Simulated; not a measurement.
Method: DFT PBE, scalar-relativistic, plane waves, PAW. Several structures of Cd₃N₂ from a search were relaxed, and the powder pattern of one of them was computed from 10° to 70° in 2θ (λ = 1.5406 Å).

Cu Kα1 powder pattern (kinematic, no thermal factors).
2θ (°) (relative intensity): 10.44 (1), 15.82 (100), 19.00 (1), 22.02 (31), 22.87 (30), 31.68 (13), 31.96 (24), 35.29 (16), 35.60 (28), 36.41 (13), 38.92 (14), 39.43 (14), 44.91 (4), 45.62 (17), 46.73 (4), 48.15 (13), 48.78 (6), 49.02 (11), 50.98 (5), 52.23 (6), 56.00 (4), 57.55 (4), 58.37 (4), 59.34 (7), 60.64 (3), 61.28 (6), 62.38 (6), 66.17 (1), 66.82 (2), 67.95 (5), 68.46 (2), 68.52 (4), 69.85 (2)

Question: Which structure gives it?
A.

```cif
data_structure
_symmetry_space_group_name_H-M 'C2/m'
_symmetry_Int_Tables_number 12
_cell_length_a 6.5565
_cell_length_b 10.1815
_cell_length_c 8.4159
_cell_angle_alpha 90.000
_cell_angle_beta 91.134
_cell_angle_gamma 90.000
_cell_volume 561.69
loop_
_atom_site_label
_atom_site_type_symbol
_atom_site_symmetry_multiplicity
_atom_site_Wyckoff_symbol
_atom_site_fract_x
_atom_site_fract_y
_atom_site_fract_z
_atom_site_occupancy
Cd1 Cd 8 j 0.25373 0.24760 0.30779 1
Cd2 Cd 4 i 0.50374 0.00000 0.18550 1
N1 N 4 i 0.00021 0.00000 0.43358 1
N2 N 4 i 0.99977 0.00000 0.93401 1
```

B.

```cif
data_structure
_symmetry_space_group_name_H-M 'P-6m2'
_symmetry_Int_Tables_number 187
_cell_length_a 9.6502
_cell_length_b 9.6502
_cell_length_c 4.2415
_cell_angle_alpha 90.000
_cell_angle_beta 90.000
_cell_angle_gamma 120.000
_cell_volume 342.08
loop_
_atom_site_label
_atom_site_type_symbol
_atom_site_symmetry_multiplicity
_atom_site_Wyckoff_symbol
_atom_site_fract_x
_atom_site_fract_y
_atom_site_fract_z
_atom_site_occupancy
Cd1 Cd 3 j 0.44783 0.55217 0.00000 1
N1 N 2 i 0.66667 0.33333 0.36993 1
```

C.

```cif
data_structure
_symmetry_space_group_name_H-M 'P6/mmm'
_symmetry_Int_Tables_number 191
_cell_length_a 6.4587
_cell_length_b 6.4587
_cell_length_c 4.0075
_cell_angle_alpha 90.000
_cell_angle_beta 90.000
_cell_angle_gamma 120.000
_cell_volume 144.78
loop_
_atom_site_label
_atom_site_type_symbol
_atom_site_symmetry_multiplicity
_atom_site_Wyckoff_symbol
_atom_site_fract_x
_atom_site_fract_y
_atom_site_fract_z
_atom_site_occupancy
Cd1 Cd 3 f 0.50000 0.00000 0.00000 1
N1 N 2 e 0.00000 0.00000 0.63846 1
```

D.

```cif
data_structure
_symmetry_space_group_name_H-M 'Cmmm'
_symmetry_Int_Tables_number 65
_cell_length_a 7.7698
_cell_length_b 8.0663
_cell_length_c 8.4667
_cell_angle_alpha 90.000
_cell_angle_beta 90.000
_cell_angle_gamma 90.000
_cell_volume 530.64
loop_
_atom_site_label
_atom_site_type_symbol
_atom_site_symmetry_multiplicity
_atom_site_Wyckoff_symbol
_atom_site_fract_x
_atom_site_fract_y
_atom_site_fract_z
_atom_site_occupancy
Cd1 Cd 4 l 0.50000 0.00000 0.16660 1
Cd2 Cd 2 c 0.50000 0.00000 0.50000 1
N1 N 4 j 0.50000 0.43150 0.50000 1
```

Answer: D. Its strongest line, at 2θ = 15.82°, has d = λ/(2 sin θ) = 5.596 Å and is the (1 1 0) reflection of the conventional Cmmm cell with a = 7.770 Å, b = 8.066 Å, c = 8.467 Å. The others have their strongest lines at 10.6° (P-6m2); 32.0° (P6/mmm); 32.5° (C2/m). In energy it lies 111 meV/atom above the lowest of those shown.

These are computed cells and needn't be stable.

Run times: 4 of the runs behind this (PBE cell relaxation; inputs of 5 to 10 atoms) needed 40 s to 3.8 min of wall time each, on 1 to 4 threads of Intel Xeon Platinum 8375C (Ice Lake). Launch command of the longest: `dft run input.yaml --threads 4 --pin off --max-ram 10240MiB --backend cpu --events-out ev --progress --plain --runs-dir out`. The hosts were shared, so the times are rough. The program was a development build.
